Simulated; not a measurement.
**SbRh: from a trial structure to a relaxed crystal**

Computed with DFT PBE, scalar-relativistic, plane waves, PAW. Cutoff 420 eV, Γ-centred k mesh, Gaussian smearing, no spin polarisation in the final step.

The start puts SbRh on the rock salt structure type (Fm-3m, No. 225), with Sb in place of Na, Rh in place of Cl, at a guessed volume.

```
CELL_PARAMETERS angstrom
0.00000 2.64109 2.64109
2.64109 0.00000 2.64109
2.64109 2.64109 0.00000
ATOMIC_POSITIONS crystal
Sb 0.00000 0.00000 0.00000
Rh 0.50000 0.50000 0.50000
```

Cell and atoms relax at zero pressure; the relaxation can't lower the symmetry of the start. After a coarse first stage the cell is made exact in the group found at 0.06 Å.

Energies over the elements count from the elements' standard structures at the same level, with no empirical corrections.

Problem. What does it relax into?

Solution. It keeps Fm-3m (No. 225). The result has the rock salt structure. Conventional cell: a = 5.422 Å. Sb is coordinated by 6 Rh at 2.71 Å; Rh has 6 Sb at 2.71 Å.

```xyz
2
Lattice="0.0000 2.7111 2.7111 2.7111 0.0000 2.7111 2.7111 2.7111 0.0000" Properties=species:S:1:pos:R:3 pbc="T T T"
Sb    0.0000    0.0000    0.0000
Rh    2.7111    2.7111    2.7111
```

Problem. What are its volume, energy, density and gap?

Solution. The volume per atom is 19.93 Å³, the density is 9.36 g/cm³ and the energy over the elements is -0.09 eV/atom. The gap on the 18×18×18 mesh is 0 eV (a metal).

The final run used a 18×18×18 mesh on its 2-atom cell and 0.10 eV smearing. The k mesh leaves about 4 meV/atom of noise in metals. Spin–orbit coupling is left out. A later test with randomly moved atoms lowered the energy by 270 meV/atom on a coarse mesh, so it isn't stable against such moves and is likely a saddle point held by symmetry.

Cost: 6 runs of about 17 core-minutes in all, on Arm Neoverse V2 (shared hosts).